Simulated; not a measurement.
Antifluorite Rb₂Te (r2SCAN geometry), in the program:

```cif
data_structure
_symmetry_space_group_name_H-M 'Fm-3m'
_symmetry_Int_Tables_number 225
_cell_length_a 8.5523
_cell_length_b 8.5523
_cell_length_c 8.5523
_cell_angle_alpha 90.000
_cell_angle_beta 90.000
_cell_angle_gamma 90.000
_cell_volume 625.54
loop_
_atom_site_label
_atom_site_type_symbol
_atom_site_symmetry_multiplicity
_atom_site_Wyckoff_symbol
_atom_site_fract_x
_atom_site_fract_y
_atom_site_fract_z
_atom_site_occupancy
Te1 Te 4 a 0.00000 0.00000 0.00000 1
Rb1 Rb 8 c 0.25000 0.75000 0.75000 1
```

G0W0@r2SCAN with 857 empty bands, a screening cutoff of 180 eV and a 4×4×4 mesh (PAW, contour deformation) gives 3.534 eV over the mesh points, from an r2SCAN gap of 2.292 eV; it sums over 874 bands with 869 plane waves in the screening and a wave cutoff of 500 eV. The G0W0 figures hold for the stated bands, cutoff and mesh and aren't extrapolated. The values are computed, spin-unpolarised, and not measurements.

(1) Estimate the gap with starting point PBE.

(2) Estimate the gap with potentials of the kind norm-conserving.

(3) Estimate the gap with empty bands 1663, screening cutoff 260 eV.

Results:

(1) 3.294 eV (-0.240 eV), from a Kohn-Sham gap of 1.915 eV.

(2) 3.549 eV (+0.015 eV), from a Kohn-Sham gap of 2.293 eV.

(3) 3.561 eV (+0.027 eV), from a Kohn-Sham gap of 2.292 eV.

Spin-orbit coupling is left out, which matters wherever the heavy atoms make up the band edges.

Time and hardware: 4 timed runs behind this (inputs of 3 atoms) needed 17 to 52 s of wall time each, on one NVIDIA H100 GPU, with 2 threads of AMD EPYC 7R13 (Zen 3). The hosts were shared with other jobs. The program was a development build.
